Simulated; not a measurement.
The calculation used DFT PBE, scalar-relativistic, plane waves, PAW. All cells share a 420 eV cutoff and Γ-centred k meshes spaced about 0.3 Å⁻¹ or finer (0.25 for metals, 2π included). No spin polarisation.

Relaxed structures of MgSnO₂, with energies over the first row. Coordination counts O atoms around Mg and Sn (those within 1.25 times the shortest such distance or 1.15 times the sum of covalent radii; a plus sign parts nearer from farther groups).

| # | form | sites | V (Å³/atom) | coordination | ΔE (meV/atom) |
| --- | --- | --- | --- | --- | --- |
| 1 | P4/nmm | Mg 2c; Sn 2c; O 2b, 2a | 18.2 | Mg 4, Sn 4 | 0 |
| 2 | P4mm | Mg 1b; Sn 1a; O 2c | 20.1 | Mg 4, Sn 4 | 22 |
| 3 | Cm | Mg 2a; Sn 2a; O 2a, 2a | 15.4 | Mg 4, Sn 2+1 | 108 |

A further structure, relaxed alike:

```
Mg Sn O
1.0
     3.87498   -3.83788    0.00000
     3.87498    3.83788    0.00000
    -3.31762    0.00000    4.48201
Mg Sn O
2 2 4
Direct
  0.54286 0.45714 0.75000
  0.45714 0.54286 0.25000
  0.86167 0.13833 0.25000
  0.13833 0.86167 0.75000
  0.46863 0.77606 0.06400
  0.22394 0.53137 0.43600
  0.77606 0.46863 0.56400
  0.53137 0.22394 0.93600
```

**Question.** Place it among the others.

**Answer.** It is the lowest, 35 meV/atom below row 1, with space group C2/c (No. 15) and 16.7 Å³/atom. Counting O atoms around Mg and Sn, this cell has Mg 4, Sn 2+2 and row 1 has Mg 4, Sn 4. Mg is surrounded by 4 O at 1.97–2.07 Å; around Sn lie 2 O at 2.13 Å and 2 O at 2.46 Å; O has 2 Mg at 1.97–2.07 Å, 1 Sn at 2.13 Å and 1 Sn at 2.46 Å.

Weakly bound directions are ill-defined at this level, which has no dispersion term (P4mm), and this can change margins and order among such cells. With atoms moved at random, row 1 (by 11 meV/atom) and row 2 (by 86 meV/atom) fell into a lower structure. Row 3 and the further cell had no clear such test and can be saddle points. Some candidate types were left out of the draw beforehand, so a known form may be missing.

Time and hardware: 4 of the runs behind this (PBE cell relaxation; inputs of 4 to 8 atoms) needed 26 s to 9 min of wall time each, on one thread of Intel Xeon at 2.7 GHz. Launch command: `dft run input.yaml --threads 1 --pin off --max-ram 2560MiB --backend cpu --events-out ev --progress --plain --runs-dir out`. The hosts were shared with other jobs. The program was a development build.
